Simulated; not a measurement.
This LaPt2 structure is the end of a relaxation. The cell was found from a structure generator's guess, not taken from experiment.

Theory: DFT PBE, scalar-relativistic, plane waves, PAW. Cutoff 420 eV, Γ-centred mesh, Gaussian smearing, no spin polarisation.

```
La Pt
1.0
     4.50763    0.00000    0.00000
    -2.25382    3.90372    0.00000
     0.00000    0.00000    3.97208
La Pt
1 2
Direct
  0.00000 0.00000 0.00000
  0.33333 0.66667 0.50000
  0.66667 0.33333 0.50000
```

The zero of energy is the elements' standard structures at the same level; no fitted shifts are applied.

Question: Find its symmetry and describe it.

Answer: P6/mmm (No. 191), the AlB2 type. Conventional cell: a = 4.508 Å, c = 3.972 Å. La is surrounded by 12 Pt at 3.27 Å, 2 La at 3.97 Å and 6 La at 4.51 Å; Pt has 3 Pt at 2.60 Å and 6 La at 3.27 Å.

Question: How far does it lie from the elements in energy?

Answer: −0.98 eV/atom. A negative formation energy is needed for stability but isn't enough: competing phases decide.

Question: Is it a metal?

Answer: Yes, bands cross the Fermi level on the 12×12×12 mesh.

The last run used a 12×12×12 mesh for its 3-atom cell and Gaussian smearing of 0.10 eV. These runs have no spin–orbit coupling, which can matter for Pt. The cell is a metal run without spin; a magnetic state may lie lower. Symmetry constrained the relaxation, so the result can be a saddle point.

Wall-clock times with 3 atoms in the input, where recorded: PBE single point, 4.6 s; PBE cell relaxation (2 runs), 1.7 to 2.4 min each. They ran on one thread of Arm Neoverse N1. Launch command: `dft run input.yaml --threads 1 --pin off --max-ram 2560MiB --backend cpu --events-out ev --progress --plain --runs-dir out`. The times give a sense of scale, and aren't a controlled comparison. The hosts were shared with other jobs. The program was a development build.
